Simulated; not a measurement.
Equation of state of cobalt, fcc

Computed with DFT, r2SCAN, plane waves (500 eV) with PAW, scalar-relativistic. The PAW files were generated under PBE, with cores re-solved for the functional.

The cell is scaled uniformly from the relaxed one, with fractional coordinates and shape fixed. Energies are extrapolated to zero smearing, pressures are those at the given smearing. Magnetic state: spin not included. It is not the lowest magnetic state of this structure.

```json
{"V (Å³/atom)": "8.760", "E − E₀ (meV/atom)": "155.7", "P (GPa)": "48.85"}
{"V (Å³/atom)": "9.159", "E − E₀ (meV/atom)": "62.2", "P (GPa)": "28.73"}
{"V (Å³/atom)": "9.557", "E − E₀ (meV/atom)": "13.3", "P (GPa)": "12.74"}
{"V (Å³/atom)": "9.955", "E − E₀ (meV/atom)": "0.1", "P (GPa)": "0.01"}
{"V (Å³/atom)": "10.353", "E − E₀ (meV/atom)": "15.1", "P (GPa)": "-10.13"}
{"V (Å³/atom)": "10.751", "E − E₀ (meV/atom)": "52.6", "P (GPa)": "-18.19"}
{"V (Å³/atom)": "11.150", "E − E₀ (meV/atom)": "108.1", "P (GPa)": "-24.58"}
```

Task: Fit a third-order Birch-Murnaghan equation.

Result: V₀ = 9.93 Å³/atom, B₀ = 287 GPa, B₀′ = 4.7.

Timing: 7 timed runs behind this (r2SCAN equation of state) needed 4.7 to 7.9 s of wall time each (median 6.9 s), on one thread of Intel Xeon Platinum 8259CL (Skylake/Cascade Lake). The hosts were shared with other jobs. The program was a development build.
